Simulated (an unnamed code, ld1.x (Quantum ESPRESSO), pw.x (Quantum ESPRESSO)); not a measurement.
## Equation-of-state test of one TM potential (Cd (Z = 48))

Cd (Z = 48), norm-conserving Troullier–Martins (Kleinman–Bylander form), made with ld1.x (Quantum ESPRESSO) 7.5 (PBEsol, scalar-relativistic). Core [Kr], reference 4d10 5s2 5p0. Waves: 5s (bound): rc 1.70 bohr; 5p (bound, empty): rc 2.70 bohr; 4d (bound): rc 1.60 bohr. Local part: all-electron potential smoothed inside 2.35 bohr (lloc = -2). Core correction: Bessel-smoothed model core inside 1.40 bohr.

Crystal test: bcc Cd in pw.x 7.5, no spin, 13³ k-points, Fermi–Dirac smearing 0.01 Ry, cutoffs 145/580 Ry. The reference is all-electron LAPW (unnamed code) with the same functional, mesh and smearing; V0 and B0 come from Birch–Murnaghan fits to the pressures at five volumes. Errors are pseudo minus all-electron; Δ is the rms difference of the E(V) curves that follow from these fits, minima aligned, over ±6 % about the mean V0. Mesh and smearing are coarse, so the numbers serve the comparison and aren't converged zero-temperature values; the lattice is a test structure that the element need not adopt.

```csv
V (Å³/atom),P all-electron (GPa),P pseudo (GPa)
20.149,3.69,4.96
20.680,1.90,3.03
21.210,0.38,1.39
21.740,-0.90,-0.00
22.270,-1.99,-1.18
```

All-electron: a0 = 3.496 Å (V0 = 21.36 Å³/atom), B0 = 53.6 GPa.

Pseudopotential: mean pressure error (GPa): +1.02; a0 (Å): 3.516; a0 error (%): +0.59; B0 error (%): -2.1; Δ (meV/atom): 4.5. This is a poor potential for the solid.

Question: At the middle volume, how do free energy and pressure move when the wave cutoff is lowered (ecutrho kept at four times it)?

Answer:

```json
{"cutoff (Ry)": "65", "shift of F (meV/atom)": "+276.2", "shift of P (GPa)": "-17.85"}
{"cutoff (Ry)": "87", "shift of F (meV/atom)": "+25.3", "shift of P (GPa)": "+0.01"}
{"cutoff (Ry)": "116", "shift of F (meV/atom)": "+7.6", "shift of P (GPa)": "-0.30"}
```

Input at the middle volume:

```
&control
  calculation='scf', prefix='x', pseudo_dir='./', outdir='./tmp', tstress=.true., disk_io='none'
/
&system
  ibrav=0, nat=1, ntyp=1, ecutwfc=145, ecutrho=580, nbnd=14,
  occupations='smearing', smearing='fd', degauss=0.01
/
&electrons
  conv_thr=1e-09, mixing_beta=0.4, electron_maxstep=70
/
ATOMIC_SPECIES
Cd 1.0 Cd.UPF
CELL_PARAMETERS angstrom
  -1.74378750 1.74378750 1.74378750
  1.74378750 -1.74378750 1.74378750
  1.74378750 1.74378750 -1.74378750
ATOMIC_POSITIONS crystal
Cd 0.0000 0.0000 0.0000
K_POINTS automatic
13 13 13 0 0 0
```

```bash
pw.x < Cd.scf.in > Cd.scf.out
```

Lines of the output:

```
Message from routine setup:
     using ibrav=0 with symmetry is DISCOURAGED, use correct ibrav instead
     lattice parameter (alat)  =       5.7076  a.u.
     unit-cell volume          =     143.1322 (a.u.)^3
     number of electrons       =        12.00
     number of Kohn-Sham states=           14
     kinetic-energy cutoff     =     145.0000  Ry
     charge density cutoff     =     580.0000  Ry
     scf convergence threshold =      1.0E-09
     Exchange-correlation= PBESOL
     number of k points=    84  Fermi-Dirac smearing, width (Ry)=  0.0100
     iteration #  1     ecut=   145.00 Ry     beta= 0.40
     total energy              =    -112.18169462 Ry
     estimated scf accuracy    <       0.01760287 Ry
     iteration #  2     ecut=   145.00 Ry     beta= 0.40
     total energy              =    -112.18399236 Ry
     estimated scf accuracy    <       0.00119026 Ry
     iteration #  3     ecut=   145.00 Ry     beta= 0.40
     total energy              =    -112.18406514 Ry
     estimated scf accuracy    <       0.00023919 Ry
     iteration #  4     ecut=   145.00 Ry     beta= 0.40
     total energy              =    -112.18407012 Ry
     estimated scf accuracy    <       0.00000029 Ry
     iteration #  5     ecut=   145.00 Ry     beta= 0.40
     total energy              =    -112.18407035 Ry
     estimated scf accuracy    <       0.00000022 Ry
     iteration #  6     ecut=   145.00 Ry     beta= 0.40
     total energy              =    -112.18407021 Ry
     estimated scf accuracy    <       0.00000050 Ry
     iteration #  7     ecut=   145.00 Ry     beta= 0.40
     total energy              =    -112.18407026 Ry
     estimated scf accuracy    <       0.00000002 Ry
     iteration #  8     ecut=   145.00 Ry     beta= 0.40
     the Fermi energy is    11.9144 ev
!    total energy              =    -112.18407027 Ry
     estimated scf accuracy    <          1.6E-10 Ry
     smearing contrib. (-TS)   =      -0.00163661 Ry
     The total energy is F=E-TS. E is the sum of the following terms:
     one-electron contribution =     -16.32856490 Ry
     hartree contribution      =      20.32366576 Ry
     xc contribution           =     -36.66236579 Ry
     ewald contribution        =     -79.51516872 Ry
     convergence has been achieved in   8 iterations
          total   stress  (Ry/bohr**3)                   (kbar)     P=       13.91
     Message from routine punch:
     Nothing written, as per user request (disk_io='none')
```

The run at the middle volume (84 k-points, 8 iterations) took about 64 s on one core of a shared host (Neoverse-V1, 32 threads, 247 GiB, load 26).
